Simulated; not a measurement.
**Structure optimisation: antimony, bcc**

Method: DFT, RPBE, plane waves (420 eV) with PAW, scalar-relativistic. The PAW files were generated under PBE, with cores re-solved for the functional.

k-point mesh 12×12×12, Fermi-Dirac smearing 0.1 eV, no spin polarisation. Cell and atoms relax.

Starting structure:

```yaml
crystal:
  lattice:
    - [-1.8941349331, 1.8941349331, 1.8941349331]
    - [1.8941349331, -1.8941349331, 1.8941349331]
    - [1.8941349331, 1.8941349331, -1.8941349331]
  atoms:
    - { symbol: Sb, position: [0.0, 0.0, 0.0] }
hamiltonian:
  xc: rpbe
  pseudopotentials:
    kind: paw
    paw:
      Sb: "pseudopotentials/Sb.paw"
basis:
  ecutwfc: 420
  fft_grid_basis: typed
kpoints:
  mp_grid: { grid: [12, 12, 12], shift: [0, 0, 0] }
magnetization:
  spin_polarized: false
scf:
  occupations: { method: fermi_dirac, width: 0.1 }
relax:
  max_steps: 60
  f_tol: 0.01
  cell: {}
output:
  write_density: true
  write_potential: true
  elf: true
  volumetric_format: npy
```

The pressure at the start is 1.5 GPa. By how much does the volume change?

From 27.18 to 27.87 Å³ per atom, 2.5 %. The final cell has a = 3.820 Å.

How much energy does the relaxation gain?

3.1 meV per atom.

Timing: the RPBE relaxation behind this needed 3.1 s of wall time on 2 threads of Arm Neoverse V1. The host was shared, and the program was a development build.
